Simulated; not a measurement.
PbO₂ (fluorite): a single-point calculation in a plane-wave code (r2SCAN). Cell and atoms come from a relaxation with r2SCAN.

Input file:
```yaml
crystal:
  lattice:
    - [0.0, 2.658169956, 2.658169956]
    - [2.658169956, 0.0, 2.658169956]
    - [2.658169956, 2.658169956, 0.0]
  atoms:
    - { symbol: Pb, position: [0.0, 0.0, 0.0] }
    - { symbol: O, position: [0.25, 0.25, 0.25] }
    - { symbol: O, position: [0.75, 0.75, 0.75] }
kpoints:
  mp_grid: { grid: [8, 8, 8] }
  band_path:
    path:
      - [0.0, 0.0, 0.0]
      - [0.5, 0.0, 0.5]
      - [0.625, 0.25, 0.625]
      - [0.375, 0.375, 0.75]
      - [0.5, 0.5, 0.5]
      - [0.5, 0.25, 0.75]
    npoints: 1
hamiltonian:
  xc: r2scan
scf:
  occupations: { method: fermi_dirac, width: 0.02 }
  n_extra_bands: 4
output:
  forces: true
  stress: true
  eigenvalues: true
```

Command: `dft run input.yaml --threads 2 --pin off --max-ram 2211MiB --backend cpu --events-out ev --progress --plain --runs-dir out`. It took 3.9 s on 2 threads of Arm Neoverse N1 (shared host); peak host memory 0.4 GiB.

Main lines of the log:
```
Functional definition: r2SCAN
  parameter k0 = 0.174
  parameter k1 = 0.065
  parameter a1 = 4.9479
  exchange = r2scan_x(k0 = k0, k1 = k1, a1 = a1)
  correlation = r2scan_c
Crystal: 3 atoms, lattice volume = 37.565 Å³
Basis set: ecut = 500 eV, 941 PW (Γ)
Bands: 17, of which v1, the nominal top of the filled ones, is band 13 counted from 1 (12 counted from 0)
Symmetry: 48 space group operations
Space group: Fm-3m (ITA 225)
k-points: 29 of 512
SCF iter   1: HF=-13055.307018 eV  Δρ=1.25e-2  dr2=4.66e-2
SCF iter   2: HF=-13055.353726 eV  Δρ=7.07e-3  dr2=7.02e-3
SCF iter   3: HF=-13055.353136 eV  Δρ=2.55e-3  dr2=1.89e-3
SCF iter   4: HF=-13055.352875 eV  Δρ=4.24e-4  dr2=5.25e-5
SCF iter   5: HF=-13055.352866 eV  Δρ=5.59e-5  dr2=6.62e-7
SCF iter   6: HF=-13055.352866 eV  Δρ=1.96e-5  dr2=1.08e-7
SCF iter   7: HF=-13055.352866 eV  Δρ=6.86e-6  dr2=1.44e-8
SCF 1 converged in 7 iterations: F = -13055.352866 eV  dr2 = 1.44e-8
SCF converged after 7 iterations
Free energy (F): -13055.352866 eV
Internal energy: -13055.352624 eV  (E = F + TS)
E sigma→0 (E₀):  -13055.352745 eV
Entropy (-TS):   -0.000242 eV (-0.081 meV/atom)
Fermi energy:    10.177423 eV
--- Stress (GPa, compression-positive) ---
        0.016483       0.000000       0.000000
        0.000000       0.016483       0.000000
        0.000000       0.000000       0.016483
  P = ⅓ Tr σ = 0.0165 GPa (0.165 kbar)
--- Band table (eV; the first three rows and the last of 29) ---
  k-point 0: bands = […, 8.0110, 8.0110, 8.0110, 8.0772, 8.7919, 8.7919, 8.7919, 17.9171, 17.9171, 17.9171]
  k-point 1: bands = […, 6.4981, 7.8096, 7.8661, 7.8661, 8.7703, 8.7703, 10.3550, 17.5280, 18.2723, 18.2723]
  k-point 2: bands = […, 4.9080, 7.3012, 7.5439, 7.5439, 8.7047, 8.7047, 11.9283, 17.3567, 19.1968, 19.1968]
  k-point 28: bands = […, 1.8124, 4.9797, 7.3745, 7.3745, 9.6582, 10.1432, 13.0034, 19.6881, 19.8062, 19.8062]
```

The rows of the band table are 0: (0, 0, 0) = Γ, 1: (0, 0, 1/8), 2: (0, 0, 1/4), 28: (1/4, -1/2, -1/4) = W.

The file bands.tsv (bands near the Fermi energy, numbered from 0, rounded):
```tsv
# k_distance	band_8	band_9	band_10	band_11	band_12	band_13	band_14	band_15	band_16
# fermi_ev = 10.177423
# [0, 0, 0] at k_distance = 0.000000
# [0.5, 0, 0.5] at k_distance = 1.181863
# [0.625, 0.25, 0.625] at k_distance = 1.599715
# [0.375, 0.375, 0.75] at k_distance = 2.323455
# [0.5, 0.5, 0.5] at k_distance = 3.047195
# [0.5, 0.25, 0.75] at k_distance = 3.882899
# levels_relative_to = fermi_ev
0.000	-2.166	-2.166	-2.100	-1.386	-1.386	-1.386	7.740	7.740	7.740
1.182	-4.883	-4.883	-0.353	-0.207	-0.207	2.172	7.164	9.849	12.122
1.600	-4.571	-4.397	-1.439	-0.589	-0.327	2.712	8.590	9.469	11.369
2.323	-4.571	-4.397	-1.439	-0.589	-0.327	2.712	8.590	9.469	11.369
3.047	-3.597	-3.049	-3.049	-1.578	-1.578	3.161	7.761	10.631	10.631
3.883	-5.198	-2.803	-2.803	-0.519	-0.034	2.826	9.511	9.629	9.629
```
In order the rows are Γ, X, U, K, L, W.

With r2SCAN the bands overlap by 1.35 eV (counted from 1, band 13 peaks at W and band 14 bottoms out at Γ): no gap. The mean stress is close to zero (0.02 GPa).

No spin polarisation and no zero-point or thermal motion; the cell was built from a prototype and may be hypothetical.

The runs are scalar-relativistic, without spin-orbit coupling.

Where bands overlap, v1 and c1 are numbered by the electron count and aren't everywhere filled or empty.

Where bands overlap the cell is a metal at that level, and these k meshes limit energies, forces and stress.
